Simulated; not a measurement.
## Na₂ZnCu₄: competing structures

Theory: DFT PBE, scalar-relativistic, plane waves, PAW. All cells share a 420 eV cutoff and Γ-centred k meshes spaced at most about 0.3 Å⁻¹ (about 0.25 or finer for metals, 2π included). No spin polarisation.

Energies over the elements count from the elements' standard structures at the same level, with no fitted energy shifts.

All energies are static (0 K, no zero-point motion). Larger cells and other orderings weren't all tried, so the list isn't exhaustive.

Invented guesses were relaxed alike, and ends that match in structure were merged. ΔE counts from the first row. Coordination counts all near atoms (those within 1.25 times the shortest distance at each site; a plus sign parts nearer from farther groups; a slash parts the counts of unlike sites).

| # | reached from | type and space group | atoms | Å³/atom | coordination | ΔE (meV/atom) | gap on mesh (eV) |
| --- | --- | --- | --- | --- | --- | --- | --- |
| 1 | random cell | P6/mmm (No. 191) | 7 | 21.6 | Na 7+1, Zn 12+2, Cu 7 | 0 | 0.00 |
| 2 | random cell | P6/mmm (No. 191) | 7 | 16.2 | Na 12, Zn 2+6, Cu 8/6+4 | 47 | 0.00 |
| 3 | random cell | P6/mmm (No. 191) | 7 | 16.3 | Na 12, Zn 8, Cu 2+6/6+4 | 57 | 0.00 |
| 4 | random cell | P6/mmm (No. 191) | 7 | 21.2 | Na 7, Zn 6+2, Cu 3/6 | 94 | 0.00 |
| 5 | La2CoSb4 type (P-4m2) | P-4m2 (No. 115) | 7 | 17.2 | Na 11, Zn 8, Cu 4+6/12 | 179 | 0.00 |

The lowest: Space group P6/mmm (No. 191), hexagonal, a = 4.148 Å, c = 10.144 Å. Na has 6 Cu at 3.07 Å and 1 Zn at 3.16 Å; around Zn lie 12 Cu at 2.70 Å and 2 Na at 3.16 Å; Cu has 4 Cu at 2.39–2.48 Å, 3 Zn at 2.70 Å and 3 Na at 3.07 Å. Its energy over the elements is +0.14 eV/atom. The separate elements lie lower, so it is unstable against them. An observed structure of this formula, if there is one, may be missing.

```cif
data_structure
_symmetry_space_group_name_H-M 'P 1'
_symmetry_Int_Tables_number 1
_cell_length_a 4.1478
_cell_length_b 4.1478
_cell_length_c 10.1437
_cell_angle_alpha 90.000
_cell_angle_beta 90.000
_cell_angle_gamma 120.000
_cell_volume 151.14
loop_
_atom_site_label
_atom_site_type_symbol
_atom_site_fract_x
_atom_site_fract_y
_atom_site_fract_z
_atom_site_occupancy
Na1 Na 0.00000 0.00000 0.81111 1
Na2 Na 0.00000 0.00000 0.18889 1
Zn1 Zn 0.00000 0.00000 0.50000 1
Cu1 Cu 0.66667 0.33333 0.62227 1
Cu2 Cu 0.66667 0.33333 0.37773 1
Cu3 Cu 0.33333 0.66667 0.62227 1
Cu4 Cu 0.33333 0.66667 0.37773 1
```

The second: Space group P6/mmm (No. 191), hexagonal, a = 5.119 Å, c = 5.000 Å. Na has 6 Cu at 2.90 Å, 3 Na at 2.96 Å and 3 Zn at 2.96 Å; Zn has 2 Cu at 2.50 Å and 6 Na at 2.96 Å; Cu on a site of symmetry mmm has 6 Cu at 2.56 Å and 4 Na at 2.90 Å; around Cu on a site of symmetry 6/mmm lie 2 Zn at 2.50 Å and 6 Cu at 2.56 Å. Counting all near atoms, the first has Na 7+1, Zn 12+2, Cu 7 and the second has Na 12, Zn 2+6, Cu 8/6+4. Cells relaxed within their symmetry can be saddle points.

```yaml
crystal:
  lattice:
    - [5.11942, 0.00000, 0.00000]
    - [-2.55971, 4.43355, 0.00000]
    - [0.00000, 0.00000, 5.00048]
  atoms:
    - { symbol: Na, position: [0.33333, 0.66667, 0.00000] }
    - { symbol: Na, position: [0.66667, 0.33333, 0.00000] }
    - { symbol: Zn, position: [0.00000, 0.00000, 0.00000] }
    - { symbol: Cu, position: [0.50000, 0.00000, 0.50000] }
    - { symbol: Cu, position: [0.00000, 0.50000, 0.50000] }
    - { symbol: Cu, position: [0.50000, 0.50000, 0.50000] }
    - { symbol: Cu, position: [0.00000, 0.00000, 0.50000] }
```

Some types were kept out of the candidates beforehand, so the set may lack a known form.
